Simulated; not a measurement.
Computed with DFT PBE, scalar-relativistic, plane waves, PAW. Settings: cutoff 420 eV, Γ-centred meshes spaced at most about 0.3 Å⁻¹, and about 0.25 Å⁻¹ or finer for metals (2π included), Gaussian smearing. No spin polarisation.

All energies are static (0 K, no zero-point motion).

Question: Which of these relaxed structures of Sn2Bi2S is the lowest in energy?
A.

```
CELL_PARAMETERS angstrom
5.43778 0.00000 0.00000
0.00000 5.43778 0.00000
0.00000 0.00000 8.41547
ATOMIC_POSITIONS crystal
Sn 0.50000 0.00000 0.00000
Sn 0.00000 0.50000 0.00000
Bi 0.50000 0.50000 0.67138
Bi 0.50000 0.50000 0.32862
S 0.50000 0.50000 0.00000
```

B.

```
CELL_PARAMETERS angstrom
5.25982 0.00000 0.00000
-2.62991 4.55514 0.00000
0.00000 0.00000 8.55212
ATOMIC_POSITIONS crystal
Sn 0.33333 0.66667 0.50000
Sn 0.66667 0.33333 0.50000
Bi 0.00000 0.00000 0.70260
Bi 0.00000 0.00000 0.29740
S 0.00000 0.00000 0.00000
```

C.

```
CELL_PARAMETERS angstrom
5.50572 0.00000 0.00000
-2.75286 4.76809 0.00000
0.00000 0.00000 8.21267
ATOMIC_POSITIONS crystal
Sn 0.00000 0.00000 0.29704
Sn 0.00000 0.00000 0.70296
Bi 0.33333 0.66667 0.50000
Bi 0.66667 0.33333 0.50000
S 0.00000 0.00000 0.00000
```

Answer: C. The next of these, B, lies 56 meV/atom higher. Forms: C P6/mmm; B P6/mmm; A P4/mmm. Counting Bi or Sn atoms around S (for each partner element, those within 1.25 times its shortest distance or 1.15 times the sum of covalent radii, where it is the nearest in units of that sum or under 1.3): C has S 2; B has S 2; A has S 6. All come from invented guesses. The lowest form computed isn't among them: it has space group P-3m1 (No. 164), 29.4 Å³/atom and lies 134 meV/atom below the best shown. Even the lowest of the cells shown lies +0.20 eV/atom against the elements.

Spin–orbit coupling, which can matter for Bi, is left out. Cells relaxed within their symmetry can be saddle points. Some structure types and database cells were kept out of the candidates from the start, so a known form may be missing.
